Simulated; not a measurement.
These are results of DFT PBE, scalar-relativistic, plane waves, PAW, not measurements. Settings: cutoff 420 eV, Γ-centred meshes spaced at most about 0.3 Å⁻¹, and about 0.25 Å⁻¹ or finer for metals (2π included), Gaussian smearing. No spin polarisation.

These are static total energies at zero pressure.

Task: Order these relaxed structures of Mg3SeS2 by energy, lowest first, with the energy over the lowest of them.
A.

```
CELL_PARAMETERS angstrom
6.26151 0.00000 0.00000
-3.13075 5.42263 0.00000
0.00000 0.00000 3.57644
ATOMIC_POSITIONS crystal
Mg 0.50000 0.00000 0.50000
Mg 0.00000 0.50000 0.50000
Mg 0.50000 0.50000 0.50000
Se 0.00000 0.00000 0.50000
S 0.33333 0.66667 0.00000
S 0.66667 0.33333 0.00000
```

B.

```
CELL_PARAMETERS angstrom
3.76367 0.00000 0.00000
-1.88183 3.25943 0.00000
0.00000 0.00000 9.22364
ATOMIC_POSITIONS crystal
Mg 0.00000 0.00000 0.50000
Mg 0.66667 0.33333 0.17567
Mg 0.33333 0.66667 0.82433
Se 0.00000 0.00000 0.00000
S 0.33333 0.66667 0.33776
S 0.66667 0.33333 0.66224
```

C.

```
CELL_PARAMETERS angstrom
5.33397 0.00000 0.00000
-2.66699 4.61935 0.00000
0.00000 0.00000 4.96027
ATOMIC_POSITIONS crystal
Mg 0.33333 0.66667 0.00000
Mg 0.66667 0.33333 0.00000
Mg 0.00000 0.00000 0.50000
Se 0.00000 0.00000 0.00000
S 0.33333 0.66667 0.50000
S 0.66667 0.33333 0.50000
```

Result: B (0 meV/atom), A (346 meV/atom), C (721 meV/atom). Forms: B P-3m1; A P6/mmm; C P6/mmm. Counting S or Se atoms around Mg (for each partner element, those within 1.25 times its shortest distance or 1.15 times the sum of covalent radii, where it is the nearest in units of that sum or under 1.3; a plus sign parts groups by distance over the sum of covalent radii; a slash parts the counts of unlike sites): B has Mg 6; A has Mg 4+2; C has Mg 2+3/2+6. All come from invented guesses.

Cells relaxed within their symmetry can be saddle points. Some candidate types were left out of the draw beforehand, so a known form may be missing.
